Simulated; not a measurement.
Computed with an electronic-structure code, DFT PBE, scalar-relativistic, plane waves, PAW. Settings: cutoff 420 eV, Γ-centred meshes spaced at most about 0.3 Å⁻¹, and about 0.25 Å⁻¹ or finer for metals (2π included), Gaussian smearing. No spin polarisation.

These are static total energies at zero pressure.

Question: Which of these relaxed structures of Hg2S is the lowest in energy?
A. Space group I4/mmm (No. 139), tetragonal, a = 5.289 Å, c = 7.361 Å. Around Hg lie 1 S at 2.39 Å and 1 Hg at 2.59 Å; S has 2 Hg at 2.39 Å.
B. Space group Fd-3m (No. 227), cubic, a = 12.453 Å. Hg has 2 S at 2.70 Å; around S lie 4 Hg at 2.70 Å.
C. Space group P4/mmm (No. 123), tetragonal, a = 5.263 Å, c = 5.488 Å. Around Hg lie 2 S at 2.63 Å; S has 4 Hg at 2.63 Å.

Answer: C. The next of these, A, lies 25 meV/atom higher. Forms: C P4/mmm; A I4/mmm; B anti-beta-cristobalite type, Fd-3m. Counting S atoms around Hg (those within 1.25 times the shortest such distance or 1.15 times the sum of covalent radii): C has Hg 2; A has Hg 1; B has Hg 2. All come from invented guesses. The lowest form computed isn't among them: it has space group P6_3/mmc (No. 194), 23.6 Å³/atom and lies 99 meV/atom below the best shown. Even the lowest of the cells shown lies +0.16 eV/atom against the elements.

The k mesh leaves some 4 meV/atom of noise in the energy of each metallic cell. Weakly bound directions are ill-defined at this level, which has no dispersion term (P4/mmm, I4/mmm), and this can change margins and order among such cells. These runs have no spin–orbit coupling, which can matter for Hg. Cells relaxed within their symmetry can be saddle points. Some candidate types were left out of the draw beforehand, so a known form may be missing.
